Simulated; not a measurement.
Level of theory: DFT PBE, scalar-relativistic, plane waves, PAW. Settings: cutoff 420 eV, Γ-centred meshes spaced at most about 0.3 Å⁻¹, and about 0.25 Å⁻¹ or finer for metals (2π included), Gaussian smearing. No spin polarisation.

These are static total energies at zero pressure.

Compare these two cells of Al4NiPt3, each relaxed at this level.

A.

Space group Im-3m (No. 229). a = 6.101 Å, b = 6.101 Å, c = 6.101 Å, α = 90.00°, β = 90.00°, γ = 90.00°
```tsv
atom	site	symmetry	x	y	z
Al	8c	.-3m	0.2500	0.2500	0.2500
Ni	2a	m-3m	0.0000	0.0000	0.0000
Pt	6b	4/mm.m	0.0000	0.5000	0.0000
```

B.

Space group P4/mmm (No. 123). a = 3.040 Å, b = 3.040 Å, c = 12.220 Å, α = 90.00°, β = 90.00°, γ = 90.00°
```csv
atom,site,symmetry,x,y,z
Al,2g,4mm,0.0000,0.0000,0.6119
Al,2g,4mm,0.0000,0.0000,0.1298
Ni,1d,4/mmm,0.5000,0.5000,0.5000
Pt,2h,4mm,0.5000,0.5000,0.2599
Pt,1c,4/mmm,0.5000,0.5000,0.0000
```

Question: Which is lower in energy, and by how much?

Answer: They are level within the accuracy (5 meV/atom apart, with B the lower in these runs). A has space group Im-3m (No. 229), 14.2 Å³/atom and no gap on its mesh; B has space group P4/mmm (No. 123), 14.1 Å³/atom and no gap. Counting all near atoms (those within 1.25 times the shortest distance at each site; a plus sign parts nearer from farther groups; a slash parts the counts of unlike sites), A has Al 8+6, Ni 8+6, Pt 8+6 and B has Al 8+6/9+5, Ni 8+6, Pt 14/8+6. In A, around Al lie 2 Ni at 2.64 Å, 6 Pt at 2.64 Å and 6 Al at 3.05 Å; around Ni lie 8 Al at 2.64 Å and 6 Pt at 3.05 Å; around Pt lie 8 Al at 2.64 Å, 2 Ni at 3.05 Å and 4 Pt at 3.05 Å. In B, Al on its first site is surrounded by 4 Ni at 2.55 Å, 4 Pt at 2.66 Å, 1 Al at 2.73 Å and 5 Al at 3.04–3.16 Å; Ni has 8 Al at 2.55 Å, 2 Pt at 2.93 Å and 4 Ni at 3.04 Å; Pt on a site of symmetry 4mm has 8 Al at 2.66–2.67 Å, 1 Ni at 2.93 Å and 5 Pt at 3.04–3.18 Å; 2 more sites not described. Both come from invented guesses. Shaken at random and relaxed again, A came back. The lowest form computed isn't among them: it has space group P4/mmm (No. 123), 14.2 Å³/atom and lies 4 meV/atom below the best shown.

The k mesh leaves some 4 meV/atom of noise in the energy of each metallic cell. These runs have no spin–orbit coupling, which can matter for Pt. Cells without such a test can be saddle points. Some structure types and database cells were kept out of the candidates from the start, so a known form may be missing.
